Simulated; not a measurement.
The cell is B₄SbP₃, ordered on the zincblende lattice (Pmm2) with 8 atoms a cell; cell and atoms were relaxed with r2SCAN. Space group Pmm2 (No. 25), orthorhombic; conventional cell a = 3.325 Å, b = 6.668 Å, c = 4.720 Å, 13.08 Å³ an atom. Around P lie 4 B at 1.98–2.02 Å; around B lie 3 P at 1.94–2.00 Å and 1 Sb at 2.23 Å; around P lie 4 B at 1.94–2.02 Å; around B lie 4 P at 2.02 Å; around Sb lie 4 B at 2.18–2.23 Å and 2 Sb at 3.33 Å; around B lie 2 P at 1.98 Å and 2 Sb at 2.18 Å.

```yaml
crystal:
  lattice:
    - [3.32528, 0.00000, 0.00000]
    - [0.00000, 6.66816, 0.00000]
    - [0.00000, 0.00000, 4.71984]
  atoms:
    - { symbol: P, position: [0.00000, 0.23887, 0.00018] }
    - { symbol: B, position: [0.50000, 0.22604, 0.76641] }
    - { symbol: P, position: [0.50000, 0.00000, 0.50677] }
    - { symbol: B, position: [0.00000, 0.00000, 0.26480] }
    - { symbol: P, position: [0.00000, 0.76113, 0.00018] }
    - { symbol: B, position: [0.50000, 0.77396, 0.76641] }
    - { symbol: Sb, position: [0.50000, 0.50000, 0.49682] }
    - { symbol: B, position: [0.00000, 0.50000, 0.19844] }
```

3 runs of a PAW code on this cell differ in the functional (and in the settings that go with it). Levels are in eV from each run's valence top; v1 is the last filled band, c1 the first empty one.

Run A, mean stress +1.3 GPa (compression positive):
```tsv
point	v4	v3	v2	v1	c1	c2
Γ	-1.97	-0.58	-0.42	-0.01	0.63	0.99
X	-4.26	-3.85	-2.89	-1.59	0.66	0.82
S	-4.69	-4.35	-3.76	-3.67	1.74	2.29
Y	-2.61	-2.50	-1.37	0.00	1.09	1.82
```

Run B, mean stress -1.4 GPa (compression positive):
```tsv
point	v4	v3	v2	v1	c1	c2
Γ	-2.21	-0.60	-0.47	-0.01	1.98	2.38
X	-4.71	-4.25	-3.22	-1.77	1.96	2.13
S	-5.16	-4.79	-4.10	-4.03	3.12	3.77
Y	-2.83	-2.71	-1.54	0.00	2.50	3.26
```

Run C, mean stress 0.0 GPa (compression positive):
```tsv
point	v4	v3	v2	v1	c1	c2
Γ	-2.10	-0.60	-0.43	-0.01	0.75	1.19
X	-4.51	-4.09	-3.06	-1.69	0.80	0.95
S	-4.92	-4.58	-3.96	-3.87	1.94	2.50
Y	-2.74	-2.64	-1.45	0.00	1.26	2.04
```

Task: Match the runs to PBE, r2SCAN, PBE0.

Result: A is PBE, B is PBE0, C is r2SCAN. In order of the gap: PBE 0.56, r2SCAN 0.69, PBE0 1.91 eV. The stress vanishes for r2SCAN, which relaxed the cell.

No spin polarisation. The prototype was imposed, so other structures may be more stable.

No spin-orbit coupling is included; it can move band edges with weight on the heavy atoms by tenths of an eV.

The program warns that its thresholds are loose for a hybrid's stress.

The meshes of the hybrids are coarse, so their gaps aren't converged to the digits shown.

Wall time of the runs with 8 atoms in the input: PBE band structure, 23 s; r2SCAN single point, 26 s; PBE relaxation, 68 s; r2SCAN relaxation, 2 min; PBE0 single point, 4.6 min. They ran on 4 threads of AMD EPYC (Zen 3). Launch command: `dft run input.yaml --threads 4 --pin off --max-ram 6451MiB --backend cpu --events-out ev --progress --plain --runs-dir out`. The times give a sense of scale, and aren't a controlled comparison. The hosts were shared, so the times are rough. The program was a development build.
